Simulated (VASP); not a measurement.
# Ge: stacking-fault energies

Ge, Fd-3m (no. 227), 8 atoms in the cell. PBE, tilted supercell; PAW potentials Ge_d (PBE set).

Layers: 4; Slip plane: (111); Slip vector: 1/6<112>.

## Input

INCAR.step1:
```
SYSTEM = Ge
PREC = Accurate
ENCUT = 470
EDIFF = 1E-7
ISMEAR = 0
SIGMA = 0.05
ALGO = Normal
LREAL = .FALSE.
LASPH = .TRUE.
NELM = 100
LWAVE = .FALSE.
LCHARG = .FALSE.
IBRION = 2
NSW = 30
ISIF = 3
EDIFFG = -0.005
KPAR = 4
```

INCAR.step2:
```
SYSTEM = Ge
PREC = Accurate
ENCUT = 500
EDIFF = 1E-6
ISMEAR = 0
SIGMA = 0.05
ALGO = Normal
LREAL = .FALSE.
LASPH = .TRUE.
NELM = 100
LWAVE = .FALSE.
LCHARG = .FALSE.
KPAR = 4
NCORE = 1
```

INCAR.step3, as INCAR.step2 but for:
```
+ IBRION = 2
+ NSW = 20
+ EDIFFG = -0.02
```

KPOINTS.step1:
```
k-points
0
Gamma
  7 7 7
```

KPOINTS.step2:
```
Automatic mesh
0
Gamma
  7 7 2
  0 0 0
```

POSCAR.step1:
```
Ge
1.0
    0.0000000000      2.8289100000      2.8289100000
    2.8289100000      0.0000000000      2.8289100000
    2.8289100000      2.8289100000      0.0000000000
Ge
2
Direct
    0.2500000000      0.2500000000      0.2500000000
    0.0000000000      0.0000000000      0.0000000000
```

POSCAR.step2:
```
Ge
1.0
    2.8757741730     -2.8757741730      0.0000000000
    0.0000000000      2.8757741730     -2.8757741730
    8.6273225189      8.6273225189      5.7515483459
Ge
8
Direct
    0.2500000000      0.5000000000      0.0312500000
    0.1875000000      0.3750000000      0.2187500000
    0.5000000000      0.0000000000      0.2812500000
    0.4375000000      0.8750000000      0.4687500000
    0.7500000000      0.5000000000      0.5312500000
    0.6875000000      0.3750000000      0.7187500000
    0.0000000000      0.0000000000      0.7812500000
    0.9375000000      0.8750000000      0.9687500000
```

POSCAR.step3:
```
Ge
1.0
    2.8757741730     -2.8757741730      0.0000000000
    0.0000000000      2.8757741730     -2.8757741730
    8.1480268234      8.8669703666      5.9911961937
Ge
8
Selective dynamics
Direct
    0.2552083330      0.5026041670      0.0312500000  F F T
    0.2239583330      0.3932291670      0.2187500000  F F T
    0.5468750000      0.0234375000      0.2812500000  F F T
    0.5156250000      0.9140625000      0.4687500000  F F T
    0.8385416670      0.5442708330      0.5312500000  F F T
    0.8072916670      0.4348958330      0.7187500000  F F T
    0.1302083330      0.0651041670      0.7812500000  F F T
    0.0989583330      0.9557291670      0.9687500000  F F T
```

POSCAR.step4:
```
Ge
1.0
    2.8757741730     -2.8757741730      0.0000000000
    0.0000000000      2.8757741730     -2.8757741730
    7.6687311279      9.1066182144      6.2308440414
Ge
8
Selective dynamics
Direct
    0.2604166670      0.5052083330      0.0312500000  F F T
    0.2604166670      0.4114583330      0.2187500000  F F T
    0.5937500000      0.0468750000      0.2812500000  F F T
    0.5937500000      0.9531250000      0.4687500000  F F T
    0.9270833330      0.5885416670      0.5312500000  F F T
    0.9270833330      0.4947916670      0.7187500000  F F T
    0.2604166670      0.1302083330      0.7812500000  F F T
    0.2604166670      0.0364583330      0.9687500000  F F T
```

POSCAR.step5:
```
Ge
1.0
    2.8757741730     -2.8757741730      0.0000000000
    0.0000000000      2.8757741730     -2.8757741730
    7.1894354324      9.3462660621      6.4704918892
Ge
8
Selective dynamics
Direct
    0.2656250000      0.5078125000      0.0312500000  F F T
    0.2968750000      0.4296875000      0.2187500000  F F T
    0.6406250000      0.0703125000      0.2812500000  F F T
    0.6718750000      0.9921875000      0.4687500000  F F T
    0.0156250000      0.6328125000      0.5312500000  F F T
    0.0468750000      0.5546875000      0.7187500000  F F T
    0.3906250000      0.1953125000      0.7812500000  F F T
    0.4218750000      0.1171875000      0.9687500000  F F T
```

POSCAR.step6:
```
Ge
1.0
    2.8757741730     -2.8757741730      0.0000000000
    0.0000000000      2.8757741730     -2.8757741730
    6.7101397369      9.5859139099      6.7101397369
Ge
8
Selective dynamics
Direct
    0.2708333330      0.5104166670      0.0312500000  F F T
    0.3333333330      0.4479166670      0.2187500000  F F T
    0.6875000000      0.0937500000      0.2812500000  F F T
    0.7500000000      0.0312500000      0.4687500000  F F T
    0.1041666670      0.6770833330      0.5312500000  F F T
    0.1666666670      0.6145833330      0.7187500000  F F T
    0.5208333330      0.2604166670      0.7812500000  F F T
    0.5833333330      0.1979166670      0.9687500000  F F T
```

Commands (each step's output is kept before the next begins):
```
cat potpaw_PBE.64/Ge_d/POTCAR > POTCAR
cp INCAR.step1 INCAR
cp KPOINTS.step1 KPOINTS
cp POSCAR.step1 POSCAR
mpirun -np 4 vasp_std > vasp.out
rm WAVECAR CHG
cp INCAR.step2 INCAR
cp KPOINTS.step2 KPOINTS
cp POSCAR.step2 POSCAR
mpirun -np 4 vasp_std > vasp.out
rm WAVECAR CHG
cp INCAR.step3 INCAR
cp POSCAR.step3 POSCAR
mpirun -np 4 vasp_std > vasp.out
rm WAVECAR CHG
cp POSCAR.step4 POSCAR
mpirun -np 4 vasp_std > vasp.out
rm WAVECAR CHG
cp POSCAR.step5 POSCAR
mpirun -np 4 vasp_std > vasp.out
rm WAVECAR CHG
cp POSCAR.step6 POSCAR
mpirun -np 4 vasp_std > vasp.out
```

## Result

- Stable fault (mJ/m²): 71
- Highest of the places run (mJ/m²): 1445
- Fault area a cell (Å²): 14.324

Energy along the slip:

| Share of the slip vector | mJ/m² |
|---|---|
| 0.00 | 0 |
| 0.25 | 860 |
| 0.50 | 1445 |
| 0.75 | 924 |
| 1.00 | 71 |

Limits: the atoms relax along the third lattice vector alone, which leans a little with the slip; the slip tilts the cell and so moves its k mesh: energies under about 10 mJ/m² aren't resolved.

VASP 6.6.1 took 2876 s on 4 cores (Intel Xeon Platinum 8488C (Sapphire Rapids)), a shared host.
